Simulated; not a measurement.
YN (rocksalt), relaxed with r2SCAN. The symmetry is Fm-3m (No. 225, cubic); conventional cell a = 4.896 Å, 14.67 Å³ an atom. Y has 6 N at 2.45 Å; N has 6 Y at 2.45 Å.

The axes x, y and z are those of this cell:
```xyz
2
Lattice="0.0000 2.4480 2.4480 2.4480 0.0000 2.4480 2.4480 2.4480 0.0000" Properties=species:S:1:pos:R:3 pbc="T T T"
Y     0.0000    0.0000    0.0000
N     2.4480    2.4480    2.4480
```

Unstrained: The r2SCAN gap is indirect, 0.582 eV (Γ to X), below the direct gap of 0.983 eV at X. The HSE06 gap is indirect, 1.094 eV (Γ to X), below the direct gap of 1.561 eV at X. Meshes: r2SCAN 10×10×10, HSE06 6×6×6. Strains are changes of length per length. After each strain the atoms were relaxed again with r2SCAN within the symmetry that the strain leaves, so tilts or polar shifts that break it weren't tested; points keep the names that they have in the unstrained zone. Calculated for a static, non-magnetic cell.

Problem. Estimate what uniaxial -4.94 % along z, other directions held does to the gap.

Solution. r2SCAN: the gap goes from 0.582 to 0.188 eV (-0.394 eV); with r2SCAN the top three valence levels at Γ, degenerate before, become 1+2 from the top over 285 meV. HSE06: the gap goes from 1.094 to 0.742 eV (-0.352 eV). The r2SCAN energy rises by 45.9 meV an atom.

Problem. Apply uniaxial -2.45 % along x, other directions held. How far does the gap move, against the unstrained cell?

Solution. r2SCAN: the gap goes from 0.582 to 0.406 eV (-0.176 eV); with r2SCAN the top three valence levels at Γ, degenerate before, become 1+2 from the top over 122 meV. HSE06: the gap goes from 1.094 to 0.939 eV (-0.155 eV). The r2SCAN energy rises by 10.1 meV an atom.

Problem. Apply isotropic +3.14 % on every length. How far does the gap move, against the unstrained cell?

Solution. r2SCAN: the gap goes from 0.582 to 0.715 eV (+0.133 eV). HSE06: the gap goes from 1.094 to 1.228 eV (+0.134 eV). The r2SCAN energy rises by 62.7 meV an atom.

The meshes of the hybrids are coarse, so their gaps aren't converged to the digits shown.

The splittings at Γ are without spin-orbit coupling, which regroups them where it is of like size or larger.

Wall time of the runs with 2 atoms in the input: r2SCAN single point (4 runs), 1.6 to 2.4 s each; HSE06 single point (4 runs), 20 to 34 s each. They ran on 2 to 4 threads of Arm Neoverse V1 (where recorded). Launch command of the longest: `dft run input.yaml --threads 2 --pin off --max-ram 2211MiB --backend cpu --events-out ev --progress --plain --runs-dir out`. Each time covers all that its run computed. Some hosts were shared, so the times are rough. The program was a development build.
